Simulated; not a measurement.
# BiAsSe, before and after

The cell of BiAsSe is invented: random cell by space group and Wyckoff sites (P3m1, No. 156). Its size is a rough estimate.

POSCAR.start

```
Bi As Se
1.0
     4.58373    0.00000    0.00000
    -2.29186    3.96962    0.00000
     0.00000    0.00000    4.61731
Bi As Se
1 1 1
Direct
  0.66667 0.33333 0.03324
  0.33333 0.66667 0.96967
  0.33333 0.66667 0.43526
```

The calculation used DFT PBE, scalar-relativistic, plane waves, PAW. Cutoff 420 eV, Gaussian smearing, Γ-centred meshes. Cell and atoms relax first on a coarse mesh and then on a converged one. In between, the cell is made exact in the group found at 0.06 Å. The steps can't lower the symmetry of their start. No spin polarisation.

POSCAR.end

```
Bi As Se
1.0
     4.69173    0.00000    0.00000
    -2.34587    4.06316    0.00000
     0.00000    0.00000    5.76802
Bi As Se
1 1 1
Direct
  0.66667 0.33333 0.11568
  0.33333 0.66667 0.94294
  0.33333 0.66667 0.37955
```

The symmetry stays P3m1 (No. 156). The volume per atom grows by 30.9 %, from 28.0 to 36.7 Å³. The shortest distance goes from 2.15 Å (As–Se) to 2.52 Å (As–Se). The ratio c/a of the conventional cell changes by a factor of 1.22. The energy falls by about 0.67 eV/atom (the start's value is from the coarse mesh).

For BiAsSe, the volume per atom is 36.7 Å³ and the density is 5.5 g/cm³. The energy over the elements is +0.099 eV/atom. The gap on the 12×12×6 mesh of the 3-atom cell is 0.33 eV.

The zero of energy is the elements' standard structures at the same level; no fitted shifts are applied. The separate elements lie lower, so it is unstable against them.

The last run used Gaussian smearing of 0.02 eV. Weakly bound directions are ill-defined at this level, which has no dispersion term. These runs have no spin–orbit coupling, which can matter for Bi. Kohn–Sham gaps at this level usually fall short of measured ones. The missing spin–orbit coupling can work the other way here. The reference forms of As and Se are held partly by dispersion forces, which this level lacks. Small gaps are read on the mesh alone, and bands can cross between its points. Symmetry constrained the relaxation, so the result can be a saddle point. In all, the 3 runs took 5.1 min on 1 thread of Intel(R) Xeon(R) Processor @ 2.70GHz, with other jobs on the host. Another cell of BiAsSe relaxed alike, in P4mm, lies 31 meV/atom lower, so this cell isn't the stable form at this level.
